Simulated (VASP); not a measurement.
Wanted: the native input for a VASP 6.6.1 run.

| Property | Result |
| --- | --- |
| Task | relaxation of cell and atoms |
| Functional | PBE |
| Potentials or basis | VASP PAW PBE potentials, release 64 (Al, Ga_d, N) |
| Cutoff | 520 eV |
| k mesh | 4 × 4 × 2 |
| Occupations | gaussian, width 0.15 eV |
| Spin | no spin polarisation |
| Further INCAR settings | PREC = Normal; ALGO = Fast; EDIFF = 0.0001; IBRION = 2; EDIFFG = -0.08; NSW = 24; ISIF = 3 |

The structure of Al2GaN3 lies in POSCAR:

```
Al2GaN3
1.0
    3.3032516400      0.0000000000      0.0000000000
    0.0000000000      3.3032516400      0.0000000000
    0.0000000000      0.0000000000      7.2908104900
Al Ga N
2 1 3
Direct
    0.0000000000      0.5000000000      0.7365000200
    0.5000000000      0.0000000000      0.2634999800
    0.0000000000      0.0000000000      0.0000000000
    0.5000000000      0.5000000000      0.0000000000
    0.0000000000      0.5000000000      0.3835000100
    0.5000000000      0.0000000000      0.6164999900
```

The cell was built by a generator and needn't be a form met in nature.

The input as run:

INCAR

```
SYSTEM = Al2GaN3
PREC = Normal
ENCUT = 520
EDIFF = 1E-4
ISMEAR = 0
SIGMA = 0.15
LREAL = .False.
LASPH = .True.
NELM = 60
ALGO = Fast
ISIF = 3
LWAVE = .False.
LCHARG = .False.
GGA = PE
IBRION = 2
NSW = 24
EDIFFG = -0.08
KPAR = 2
```

KPOINTS

```
regular mesh
0
Gamma
  4 4 2
  0 0 0
```

Potentials or basis: VASP PAW PBE potentials, release 64 (Al, Ga_d, N).

Launch:

```sh
$ cat potpaw_PBE.64/Al/POTCAR potpaw_PBE.64/Ga_d/POTCAR potpaw_PBE.64/N/POTCAR > POTCAR
$ mpirun -np 2 vasp_std > vasp.out
```

Results of the run:

```
Relaxed volume                         : 11.28 Å³/atom
Relaxed cell                           : a = 2.792 Å, b = 2.792 Å, c = 8.687 Å, α = 90.00°, β = 90.00°, γ = 90.00°
Space group after relaxing (to 0.05 Å) : P-4m2 (No. 115)
Energy gained by relaxing              : 1561.3 meV/atom
Ionic steps                            : 17
Pressure after relaxing                : 0.2 GPa
Largest force after relaxing           : 0.028 eV/Å
Band gap on the k mesh                 : none (metal or under the smearing width)
```

Caveat: the k mesh is coarse (spacing up to 0.48 Å⁻¹), so the values aren't converged; this functional lacks dispersion, which binds the layers, so the pressure and a relaxed spacing across them are unreliable; the relaxation stopped at a loose force limit of 0.08 eV/Å, so its end isn't a converged minimum.

Run time: 81 s on 2 MPI ranks on Intel(R) Xeon(R) Platinum 8259CL CPU @ 2.50GHz (Skylake/Cascade Lake), with other jobs on the host, peak memory 0.15 GiB a rank.
